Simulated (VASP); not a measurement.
# F (Fd-3m) in VASP: single point with PBE

Aim: the single point of F with PBE.

Program: VASP 6.6.1. These are calculated values, not measurements. Logs are shortened: lines on timing, memory, paths and dates and some standing lists are left out, and cuts for length are marked.

### Step 1. The undisturbed crystal

The structure is cubic, space group Fd-3m (No. 227). Conventional cell: a = 4.874 Å, b = 4.874 Å, c = 4.874 Å, α = 90.00°, β = 90.00°, γ = 90.00°. F (site symmetry -43m) has 4 F at 2.11 Å as nearest neighbours.

The real solid is made of molecules; this cell is a model form.

### Step 2. Single point, PBE (volume scaled by 1.04)

Input file INCAR:

```
  PREC = Accurate
  ENCUT = 520
  EDIFF = 1E-7
  ISMEAR = -1
  SIGMA = 0.05
  LREAL = F
  LASPH = T
  NELM = 100
  ALGO = Fast
  ISIF = 2
  LWAVE = F
  LCHARG = F
  GGA = PE
  NBANDS = 14
```

Input file KPOINTS:

```
Automatic mesh
0
Gamma
  16 16 16
```

Input file POSCAR:

```
F
1.0
    0.0000000000      2.4691510941      2.4691510941
    2.4691510941      0.0000000000      2.4691510941
    2.4691510941      2.4691510941      0.0000000000
F
2
Direct
    0.0000000000      0.0000000000      0.0000000000
    0.2500000000      0.2500000000      0.2500000000
```

Potentials or basis: VASP PAW PBE potentials, release 64 (F).

On the command line:

```bash
cat potpaw_PBE.64/F/POTCAR > POTCAR
mpirun -np 1 vasp_std > vasp.out
```

OUTCAR:

```text
PREC = Accurate
   ENCUT = 520
   EDIFF = 1E-7
   ISMEAR = -1
   LREAL = F
   LASPH = T
   NELM = 100
   ISIF = 2
   GGA = PE

 ion  position               nearest neighbor table
   1  0.000  0.000  0.000-
   2  0.250  0.250  0.250-

  LATTYP: Found a face centered cubic cell.
 ALAT       =     4.9383021882

  Lattice vectors:

 A1 = (   0.0000000000,   2.4691510941,   2.4691510941)
 A2 = (   2.4691510941,   0.0000000000,   2.4691510941)
 A3 = (   2.4691510941,   2.4691510941,   0.0000000000)

Analysis of symmetry for initial positions (statically):
=====================================================================
 Subroutine PRICEL returns:
 Original cell was already a primitive cell.

 Routine SETGRP: Setting up the symmetry group for a
 face centered cubic supercell.

 Subroutine GETGRP returns: Found 48 space group operations
 (whereof 24 operations were pure point group operations)
 out of a pool of 48 trial point group operations.

The static configuration has the point symmetry T_d .
 The point group associated with its full space group is O_h .

Analysis of symmetry for dynamics (positions and initial velocities):
=====================================================================
 Subroutine PRICEL returns:
 Original cell was already a primitive cell.

 Routine SETGRP: Setting up the symmetry group for a
 face centered cubic supercell.

 Subroutine GETGRP returns: Found 48 space group operations
 (whereof 24 operations were pure point group operations)
 out of a pool of 48 trial point group operations.

The dynamic configuration has the point symmetry T_d .
 The point group associated with its full space group is O_h .

 Subroutine INISYM returns: Found 48 space group operations
 (whereof 24 operations are pure point group operations),
 and found     1 'primitive' translations

----------------------------------------------------------------------------------------

                                     Primitive cell

  volume of cell :      30.1074

  direct lattice vectors                    reciprocal lattice vectors
     0.000000000  2.469151094  2.469151094    -0.202498746  0.202498746  0.202498746
     2.469151094  0.000000000  2.469151094     0.202498746 -0.202498746  0.202498746
     2.469151094  2.469151094  0.000000000     0.202498746  0.202498746 -0.202498746

  length of vectors
     3.491906965  3.491906965  3.491906965     0.350738116  0.350738116  0.350738116

  position of ions in fractional coordinates (direct lattice)
     0.000000000  0.000000000  0.000000000
     0.250000000  0.250000000  0.250000000

  ion indices of the primitive-cell ions
   primitive index   ion index
                 1           1
                 2           2

----------------------------------------------------------------------------------------

 KPOINTS: Automatic mesh

Automatic generation of k-mesh.
 Grid dimensions read from file:
 generate k-points for:   16   16   16

 Generating k-lattice:

  Cartesian coordinates                     Fractional coordinates (reciprocal lattice)
    -0.012656172  0.012656172  0.012656172     0.062500000  0.000000000  0.000000000
     0.012656172 -0.012656172  0.012656172     0.000000000  0.062500000  0.000000000
     0.012656172  0.012656172 -0.012656172     0.000000000  0.000000000  0.062500000

  Length of vectors
     0.021921132  0.021921132  0.021921132

  Shift w.r.t. Gamma in fractional coordinates (k-lattice)
     0.000000000  0.000000000  0.000000000

 Subroutine IBZKPT returns following result:
 ===========================================

 Found    145 irreducible k-points:

 Following reciprocal coordinates:
            Coordinates               Weight
  0.000000  0.000000  0.000000      1.000000
  0.062500  0.000000  0.000000      8.000000
  0.125000  0.000000  0.000000      8.000000
  0.187500  0.000000  0.000000      8.000000
  0.250000  0.000000  0.000000      8.000000
  0.312500  0.000000  0.000000      8.000000
[... 16 lines left out ...]
 -0.125000  0.062500  0.000000     24.000000
 -0.062500  0.062500  0.000000     12.000000
 [... further k-points ...]
   k-points           NKPTS =    145   k-points in BZ     NKDIM =    145   number of bands    NBANDS=     14
   number of dos      NEDOS =    301   number of ions     NIONS =      2
   total plane-waves  NPLWV =  21952
   dimension x,y,z NGX =    28 NGY =   28 NGZ =   28
   dimension x,y,z NGXF=    56 NGYF=   56 NGZF=   56
   ions per type =               2
   NGX,Y,Z   is equivalent  to a cutoff of  13.33, 13.33, 13.33 a.u.
   NGXF,Y,Z  is equivalent  to a cutoff of  26.66, 26.66, 26.66 a.u.
 SYSTEM =  unknown system
   PREC   = accura    normal or accurate (medium, high low for compatibility)
   ISTART =      0    job   : 0-new  1-cont  2-samecut
   ICHARG =      2    charge: 1-file 2-atom 10-const
   ISPIN  =      1    spin polarized calculation?
   LNONCOLLINEAR =      F non collinear calculations
   LSORBIT =      F    spin-orbit coupling
   LASPH  =      T    aspherical Exc in radial PAW
   ENCUT  =  520.0 eV  38.22 Ry    6.18 a.u.   6.49  6.49  6.49*2*pi/ulx,y,z
   NELM   =    100;   NELMIN=  2; NELMDL= -5     # of ELM steps
   EDIFF  = 0.1E-06   stopping-criterion for ELM
   LREAL  =      F    real-space projection
   EDIFFG = 0.1E-05   stopping-criterion for IOM
   NSW    =      0    number of steps for IOM
   IBRION =     -1    ionic relax: 0-MD 1-quasi-New 2-CG
   NFREE  =      0    steps in history (QN), initial steepest desc. (CG)
   ISIF   =      2    stress and relaxation
   ISYM   =      2    0-nonsym 1-usesym 2-fastsym
   POTIM  = 0.5000    time-step for ionic-motion
   TEBEG  =    0.0;   TEEND  =   0.0 temperature during run
   PSTRESS=    0.0 pullay stress
   NELECT =      14.0000    total number of electrons
   NUPDOWN=      -1.0000    fix difference up-down
   EMIN   =  10.00;   EMAX   =-10.00  energy-range for DOS
   EFERMI =   0.00;   METHOD = LEGACY
   ISMEAR =    -1;   SIGMA  =   0.05  broadening in eV -4-tet -1-fermi 0-gaus
   EFERMI_NEDOS =   21; number of points for ismear=-14 and -15
   IALGO  =     68    algorithm
   IMIX   =      4    mixing-type and parameters
     AMIX     =   0.40;   BMIX     =  1.00
     AMIX_MAG =   1.60;   BMIX_MAG =  1.00
  volume/ion in A,a.u.               =      15.05       101.59
  Fermi-wavevector in a.u.,A,eV,Ry     =   1.268313  2.396764 21.886582  1.608618
  Thomas-Fermi vector in A             =   2.401415
   LORBIT       =      0    0 simple, 1 ext, 2 COOP (PROOUT), +10 PAW based schemes
   GGA     = PE    functional components
   LHFCALC =     F    Hartree Fock is set to
   AEXX    =    0.0000 exact exchange contribution
   IVDW    =     0    specifies the selected vdW correction
   LEPSILON=     F    determine dielectric tensor
   LRPA    =     F    only Hartree local field effects (RPA)
 non-spin polarized calculation
 RMM-DIIS sequential band-by-band and
  energy-cutoff  :      520.00
  volume of cell :       30.11
 maximum number of plane-waves:       869
 NGX is ok and might be reduce to    28
   NGX = 13   NGY = 13   NGZ = 13

 number of electron      14.0000012 magnetization

 Free energy of the ion-electron system (eV)
  ---------------------------------------------------
  ext. energy  EPLUGINS =         0.00000000
  ---------------------------------------------------
  free energy    TOTEN  =        -1.92363868 eV

  energy without entropy =       -1.86761613  energy(sigma->0) =       -1.89562740

 E-fermi :  -5.2394     XC(G=0):  -7.9524

 val. band max:       -5.2423305966   @ k =  -0.3750   0.1250   0.0000
 cond. band min:      -5.2371386494   @ k =   0.5000   0.1250   0.0000
 fundamental gap:      0.0051919473
 Fermi energy:        -5.2393636923

 k-point     1 :       0.0000    0.0000    0.0000
  band No.  band energies     occupation
      1     -26.9865      2.00000
      2     -24.4314      2.00000
      3      -7.5772      2.00000
      4      -7.5772      2.00000
      5      -7.5772      2.00000
      6      -5.8944      2.00000
      7      -5.8944      2.00000
      8      -5.8944      2.00000
      9       4.7078      0.00000
     10      18.7297      0.00000
     11      18.7297      0.00000
     12      18.7297      0.00000
     13      19.9414      0.00000
     14      19.9420      0.00000

 k-point     2 :       0.0625    0.0000    0.0000
  band No.  band energies     occupation
      1     -26.9687      2.00000
      2     -24.4501      2.00000
      3      -7.6023      2.00000
      4      -7.5978      2.00000
      5      -7.5978      2.00000
      6      -5.8889      2.00000
      7      -5.8733      1.99999
      8      -5.8733      1.99999
      9       4.8051      0.00000
     10      17.9488      0.00000
     11      18.3457      0.00000
     12      18.3457      0.00000
     13      20.0041      0.00000
     14      20.0070      0.00000

 k-point     3 :       0.1250    0.0000    0.0000
  band No.  band energies     occupation
      1     -26.9167      2.00000
      2     -24.5076      2.00000
      3      -7.6773      2.00000
      4      -7.6537      2.00000
      5      -7.6537      2.00000
      6      -5.8669      1.99999
      7      -5.8160      1.99998
      8      -5.8160      1.99998
      9       5.0869      0.00000
     10      16.6625      0.00000
     11      17.7303      0.00000
     12      17.7303      0.00000
     13      20.0999      0.00000
     14      20.1451      0.00000
[... 324 lines left out ...]
 k-point    23 :      -0.1250    0.0625    0.0000
  band No.  band energies     occupation
      1     -26.8772      2.00000
      2     -24.5517      2.00000
      3      -7.7979      2.00000
      4      -7.6567      2.00000
      5      -7.6567      2.00000
      6      -5.8956      2.00000
      7      -5.8092      1.99998
      8      -5.7021      1.99981
      9       5.2968      0.00000
     10      16.0066      0.00000
     11      17.3100      0.00000
     12      17.4222      0.00000
     13      20.1674      0.00000
     14      20.3158      0.00000

 k-point    24 :      -0.0625    0.0625    0.0000
  band No.  band energies     occupation
      1     -26.9394      2.00000
      2     -24.4822      2.00000
      3      -7.6807      2.00000
      4      -7.6125      2.00000
      5      -7.6084      2.00000
      6      -5.9025      2.00000
      7      -5.8603      1.99999
      8      -5.7979      1.99997
      9       4.9637      0.00000
     10      17.1390      0.00000
     11      17.8661      0.00000
     12      18.0260      0.00000
     13      20.0292      0.00000
     14      20.1535      0.00000

 [... further k-points ...]

------------------------ aborting loop because EDIFF is reached ----------------------------------------

  FORCE on cell =-STRESS in cart. coord.  units (eV):
  Direction    XX          YY          ZZ          XY          YZ          ZX
  --------------------------------------------------------------------------------------
  -------------------------------------------------------------------------------------
  Total       -0.3618175     -0.3618175     -0.3618175      0.0000000     -0.0000000      0.0000000
  in kB      -19.2542753    -19.2542753    -19.2542753      0.0000000     -0.0000000      0.0000000
  external PRESSURE =     -19.2542753 kB  Pullay stress =       0.0000000 kB

 VOLUME and BASIS-vectors are now :
 -----------------------------------------------------------------------------
  energy-cutoff  :      520.00
  volume of cell :       30.11
      direct lattice vectors                 reciprocal lattice vectors
     0.000000000  2.469151094  2.469151094    -0.202498746  0.202498746  0.202498746
     2.469151094  0.000000000  2.469151094     0.202498746 -0.202498746  0.202498746
     2.469151094  2.469151094  0.000000000     0.202498746  0.202498746 -0.202498746

 POSITION                                       TOTAL-FORCE (eV/Angst)
 -----------------------------------------------------------------------------------
      0.00000      0.00000      0.00000        -0.000000     -0.000000     -0.000000
      1.23458      1.23458      1.23458         0.000000      0.000000      0.000000
 -----------------------------------------------------------------------------------
    total drift:                                0.000000      0.000000      0.000000

  FREE ENERGIE OF THE ION-ELECTRON SYSTEM (eV)
  ---------------------------------------------------
  free  energy   TOTEN  =        -1.9236386771 eV

  energy  without entropy=       -1.8676161300  energy(sigma->0) =       -1.89562740
```

Wall time 21 s (1 thread of Intel Xeon 6975P-C (Granite Rapids), shared host); peak memory 0.17 GiB.

What came out:

- Free energy: -1.9236 eV
- Pressure: -1.9 GPa
- Band gap on the k mesh: none (metal or under the smearing width)
